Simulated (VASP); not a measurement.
# AlAs in VASP: a PBE single point

What does VASP give for wurtzite AlAs, strained and with displaced atoms, the cell held fixed? Runs: PBE. The results are then set beside those of the unnamed code for the same cell. This is a trial cell built on a prototype, not taken from a measured structure, and it needn't be the compound's ground state.

Program: VASP 6.6.1. PAW datasets, plane waves. The cell comes from a prototype generator: it can be a known phase or a hypothetical one. Spin polarisation is off.

## Step 1: The cell

The symmetry is P1 (No. 1, triclinic); a = 3.971 Å, b = 4.001 Å, c = 6.584 Å, α = 87.9°, β = 88.9°, γ = 62.8° in the conventional setting, 23.25 Å³ an atom. Near Al stand 4 As at 2.41–2.48 Å; near Al stand 4 As at 2.38–2.58 Å; near As stand 4 Al at 2.47–2.58 Å; near As stand 4 Al at 2.38–2.48 Å.

Structure file:

```xyz
4
Lattice="3.9987 -0.1070 0.0748 -2.0920 3.5897 -0.0361 0.1229 0.0025 6.5828" Properties=species:S:1:pos:R:3 pbc="T T T"
Al    0.2591    2.4320    6.3328
Al    1.9567    1.1516    3.3068
As    0.0212    2.4319    2.2181
As    2.2494    1.2204    5.6728
```

## Step 2: PBE at this geometry

INCAR

```
ENCUT = 520.000000
SIGMA = 0.020000
EDIFF = 1.00e-07
GGA = PE
PREC = Accurate
IBRION = -1
ISIF = 2
ISMEAR = -1
NBANDS = 16
NELM = 120
NSW = 0
LASPH = .TRUE.
LCHARG = .TRUE.
LELF = .TRUE.
LWAVE = .FALSE.
LREAL = .FALSE.
```

KPOINTS

```
KPOINTS created by Atomic Simulation Environment
0
Gamma
6 6 4
0 0 0
```

POSCAR

```
Al As
 1.0000000000000000
     3.9986999999999999   -0.1070000000000000    0.0748000000000000
    -2.0920000000000001    3.5897000000000001   -0.0361000000000000
     0.1229000000000000    0.0025000000000000    6.5827999999999998
 Al  As
   2   2
Cartesian
  0.2590784199999999  2.4319521700000002  6.3327705800000000
  1.9567384500000002  1.1516277300000000  3.3068267699999998
  0.0212415900000001  2.4318738100000004  2.2181382199999997
  2.2493863199999997  1.2204347500000001  5.6727907799999997
```

The run uses the recommended PBE PAW datasets (16 valence electrons a neutral cell).

Launch:

```
$ mpirun -np 1 vasp_std
```

Printed to the terminal (iteration lines stand in OSZICAR):

```text
POSCAR found type information on POSCAR AlAs
 POSCAR found :  2 types and       4 ions
 LDA part: xc-table for (Slater+PW92), standard interpolation
 POSCAR, INCAR and KPOINTS ok, starting setup
 FFT: planning ... GRIDC
 FFT: planning ... GRID_SOFT
 FFT: planning ... GRID
 WAVECAR not read
 entering main loop
```

OSZICAR:

```text
N       E                     dE             d eps       ncg     rms          rms(c)
DAV:   1     0.398502583221E+02    0.39850E+02   -0.57331E+03  2432   0.804E+02
DAV:   2    -0.156209030363E+02   -0.55471E+02   -0.50214E+02  3352   0.120E+02
DAV:   3    -0.188732395942E+02   -0.32523E+01   -0.32335E+01  3232   0.302E+01
DAV:   4    -0.189099154235E+02   -0.36676E-01   -0.36671E-01  2984   0.383E+00
DAV:   5    -0.189106853619E+02   -0.76994E-03   -0.76993E-03  3704   0.564E-01    0.447E+00
DAV:   6    -0.185001790308E+02    0.41051E+00   -0.43227E-01  3000   0.301E+00    0.257E+00
DAV:   7    -0.184286148691E+02    0.71564E-01   -0.26449E-01  3416   0.231E+00    0.897E-01
DAV:   8    -0.184285395766E+02    0.75292E-04   -0.18204E-02  2928   0.732E-01    0.167E-01
DAV:   9    -0.184290150027E+02   -0.47543E-03   -0.13056E-03  3408   0.220E-01    0.913E-02
DAV:  10    -0.184292334894E+02   -0.21849E-03   -0.21499E-04  2848   0.799E-02    0.405E-02
DAV:  11    -0.184293054047E+02   -0.71915E-04   -0.82155E-05  3160   0.488E-02    0.735E-03
DAV:  12    -0.184293072681E+02   -0.18634E-05   -0.25884E-06  3104   0.921E-03    0.360E-03
DAV:  13    -0.184293085671E+02   -0.12990E-05   -0.21408E-06  3120   0.752E-03    0.139E-03
DAV:  14    -0.184293087890E+02   -0.22189E-06   -0.76358E-08  2472   0.166E-03    0.673E-04
DAV:  15    -0.184293088078E+02   -0.18848E-07   -0.45046E-08  2264   0.128E-03
   1 F= -.18429309E+02 E0= -.18429309E+02  d E =-.228834E-08
```

OUTCAR, selected sections:

```text
k-points           NKPTS =     76   k-points in BZ     NKDIM =     76   number of bands    NBANDS=     16

   NELECT =      16.0000    total number of electrons

   dimension x,y,z NGX =    30 NGY =   32 NGZ =   50
   dimension x,y,z NGXF=    60 NGYF=   64 NGZF=  100

  energy-cutoff  :      520.00
  volume of cell :       92.98
      direct lattice vectors                 reciprocal lattice vectors
     3.998700000 -0.107000000  0.074800000     0.254132837  0.148054875 -0.004800854
    -2.092000000  3.589700000 -0.036100000     0.007577048  0.282988048 -0.000248935
     0.122900000  0.002500000  6.582800000    -0.002846145 -0.000130436  0.151964228

 k-points in reciprocal lattice and weights: KPOINTS created by Atomic Simulation Env
   0.00000000  0.00000000  0.00000000       0.007
   0.16666667  0.00000000  0.00000000       0.014
   0.33333333 -0.00000000  0.00000000       0.014
   0.50000000  0.00000000  0.00000000       0.007
  -0.00000000  0.16666667  0.00000000       0.014
   0.16666667  0.16666667  0.00000000       0.014
   0.33333333  0.16666667  0.00000000       0.014
   0.50000000  0.16666667  0.00000000       0.014
[... 68 more k-points ...]

 E-fermi :   4.6716

 k-point     1 :       0.0000    0.0000    0.0000
  band No.  band energies     occupation
      1      -8.2118      2.00000
      2      -6.4505      2.00000
      3      -1.9239      2.00000
      4       2.3524      2.00000
      5       2.7533      2.00000
      6       3.5788      2.00000
      7       3.8306      2.00000
      8       4.3673      2.00000
      9       5.1992      0.00000
     10       5.8342      0.00000
     11       7.5562      0.00000
     12       7.7346      0.00000
     13       8.3699      0.00000
     14       9.0843      0.00000
     15       9.6916      0.00000
     16      10.7194      0.00000

 k-point     2 :       0.1667    0.0000    0.0000
  band No.  band energies     occupation
      1      -7.9712      2.00000
      2      -6.2845      2.00000
      3      -1.6994      2.00000
      4       1.1786      2.00000
      5       1.9504      2.00000
      6       2.6427      2.00000
      7       3.3263      2.00000
      8       3.5828      2.00000
      9       5.9858      0.00000
     10       6.6841      0.00000
     11       7.8870      0.00000
     12       8.0855      0.00000
     13       8.5006      0.00000
     14       9.6133      0.00000
     15       9.7090      0.00000
     16      10.2701      0.00000

 k-point     3 :       0.3333   -0.0000    0.0000
  band No.  band energies     occupation
      1      -7.3498      2.00000
      2      -5.9587      2.00000
      3      -1.3575      2.00000
      4      -0.3267      2.00000
      5       0.8161      2.00000
      6       1.3109      2.00000
      7       2.4185      2.00000
      8       3.0887      2.00000
      9       5.3137      0.00000
     10       6.6816      0.00000
     11       7.9376      0.00000
     12       8.0434      0.00000
     13       8.8566      0.00000
     14      10.3452      0.00000
     15      11.1532      0.00000
     16      11.6362      0.00000

 k-point     4 :       0.5000    0.0000    0.0000
  band No.  band energies     occupation
      1      -6.8811      2.00000
      2      -5.8729      2.00000
      3      -1.6034      2.00000
      4      -0.5887      2.00000
      5       0.4284      2.00000
      6       1.0580      2.00000
      7       1.6460      2.00000
      8       2.8712      2.00000
      9       4.9755      0.00000
     10       6.4353      0.00000
     11       7.5402      0.00000
     12       7.8569      0.00000
     13       9.7403      0.00000
     14      10.3285      0.00000
     15      11.2169      0.00000
     16      12.5197      0.00000

 k-point     5 :      -0.0000    0.1667    0.0000
  band No.  band energies     occupation
      1      -7.9941      2.00000
      2      -6.2982      2.00000
      3      -1.7341      2.00000
      4       1.0272      2.00000
      5       2.1608      2.00000
      6       2.3820      2.00000
      7       3.3137      2.00000
      8       4.0047      2.00000
      9       6.2257      0.00000
     10       6.8659      0.00000
     11       7.5673      0.00000
     12       8.2734      0.00000
     13       8.5452      0.00000
     14       9.2562      0.00000
     15       9.8714      0.00000
     16      10.2685      0.00000

[... the tables of k-points 6 to 76 left out ...]

  Total        0.6697722     -0.5213875      1.3762990      1.1766834      0.3837514     -0.1983040
  in kB       11.5405892     -8.9838299     23.7144848     20.2749840      6.6122748     -3.4169008
  external PRESSURE =       8.7570814 kB  Pullay stress =       0.0000000 kB

 POSITION                                       TOTAL-FORCE (eV/Angst)
 -----------------------------------------------------------------------------------
      0.25908      2.43195      6.33277        -0.073361      0.366778      0.727850
      1.95674      1.15163      3.30683         0.382838      0.200225     -1.917653
      0.02124      2.43187      2.21814        -0.228285     -0.180416      1.133341
      2.24939      1.22043      5.67279        -0.081192     -0.386588      0.056462
 -----------------------------------------------------------------------------------
    total drift:                                0.000355     -0.000010     -0.000170

  FREE ENERGIE OF THE ION-ELECTRON SYSTEM (eV)
  ---------------------------------------------------
  free  energy   TOTEN  =       -18.4293088078 eV

  energy  without entropy=      -18.4293088055  energy(sigma->0) =      -18.42930881
```

Hardware: 1 MPI rank of Intel Xeon Platinum 8488C, shared host.

Gap with PBE: 0.61 eV, valence top at Γ, conduction bottom at (0.50, 0.00, 0.00) among the points of the k mesh. Least direct gap: 0.83 eV. The pressure is 0.88 GPa, and the largest force is 1.966 eV/Å, on atom 2 (Al).

Density in a lattice plane of the grid's cell (edges 4.00 and 6.58 Å, at 0.340 of the third edge), which holds Al and As.

Ten even steps from ' ' (-0.26 e/Å³) to '@' (0.65 e/Å³):
```
++==========**##@@@@%%@@%%##
**++======++**%%@@**--**@@%%
**++======++**%%%%--  --%%%%
++==------==++##@@##++**@@##
==--------==++**%%@@@@@@%%**
==----------==++##%%@@%%**++
------------==++**####**++==
------------====++++++++====
----------======----========
================--::--======
==========++++==------==++++
++++++++++++++++========++++
++++++++++++================
====++++========--------====
==========------------------
----------------------------
----------------------------
----------------------------
------------================
====----======++**######**++
```
Columns run along the first of these edges and rows up along the second, over one cell in 14 and 20 even steps from the bottom left corner. Atoms in the plane (fractional): Al at (0.65, 0.50), As at (0.73, 0.86).

ELF in the same plane.

Ten even steps from '0' (0.01) to '9' (0.92):
```
86434789988888
87434789865689
87424688753578
75312578876788
64101368899887
42000258999987
20000257999985
10011345788763
22224542122233
54456763000145
76667886200367
77777886312577
77777775423467
66666553222345
45555421100123
23443210000001
12332100000000
11221111222111
22112345666543
64223578888877
```
Columns run along the first of these edges and rows up along the second, over one cell in 14 and 20 even steps from the bottom left corner. Atoms in the plane (fractional): Al at (0.65, 0.50), As at (0.73, 0.86).

Both are smooth fields of the valence electrons: close to the nuclei they are not physical.

Outside the cores ELF peaks at 0.93 on the Al–As line, 1.1 Å from Al; 0.92 on the As–Al line, 1.2 Å from As.

## Step 3: Summary

```
level  gap (eV)  pressure (GPa)  largest force (eV/Å)  unnamed: gap (eV)  unnamed: pressure (GPa)  unnamed: force (eV/Å)
  PBE     0.61*            0.88                 1.966              0.62                    0.71                 1.959
```

A star marks a gap among the mesh's points alone.

In words: Forces up to 1.97 eV/Å (PBE) show atoms off their equilibrium places at that level. Datasets and cutoffs are each program's own. VASP's cell holds 16 valence electrons and the unnamed code's 36.

Timing: the PBE single point behind this (4 atoms in its input) took 3.2 min on one MPI rank of Intel Xeon Platinum 8488C. The machine was shared with other jobs, which can slow a run.
